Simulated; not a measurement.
Screened interactions on f shells across 3 compounds (constrained RPA, f and p model)

Plane waves and PAW to 420 eV, scalar-relativistic (no spin–orbit coupling). Static cRPA on the PBE state without spin or U, screening to 120 eV; transitions among the f bands and the ligands' p bands are left out. U, U′ and J are Kanamori averages: repulsion within one orbital, between two orbitals, and their exchange; V is the bare repulsion within one orbital. F0, the mean over all pairs of the shell's orbitals, is what DFT+U calls U, and lies below the U within one orbital.

| compound | space group | volume (Å³/atom) | k-mesh |
| --- | --- | --- | --- |
| KPrS2 | R-3m | 27.77 | 4×4×4 |
| RbDyO2 | R-3m | 16.96 | 4×4×4 |
| RbTbS2 | R-3m | 27.48 | 4×4×4 |

(1) How large are the interactions?

Results:

(1) 
```
compound  shell  U (eV)  U′ (eV)  J (eV)  F0 (eV)  bare V (eV)  U / V
   KPrS2   Pr f    7.59     6.46    0.53     6.62         24.2   0.31
  RbDyO2   Dy f   10.63     9.10    0.72     9.32         32.0   0.33
  RbTbS2   Tb f    9.70     8.20    0.70     8.42         30.9   0.31
```

Runs that didn't converge or whose orbitals fit the window loosely are left out.

Caveats: coarse k-point mesh; it rests on a state without spin or U, which isn't the ground state of the open shell; no bound on the sum over bands (KPrS2, RbTbS2); the cell was built on a prototype listed for this compound, which may not be its ambient form.

Run times: 3 timed runs behind this (PBE single point; inputs of 4 atoms) needed 1.8 to 2.5 min of wall time each, on 4 threads of various AMD EPYC, Arm Neoverse and Intel Xeon processors. Launch command: `dft run input.yaml --threads 4 --pin off --max-ram 6144MiB --backend cpu --events-out ev --progress --plain --runs-dir out`. The hosts were shared, so the times are rough. The program was a development build.
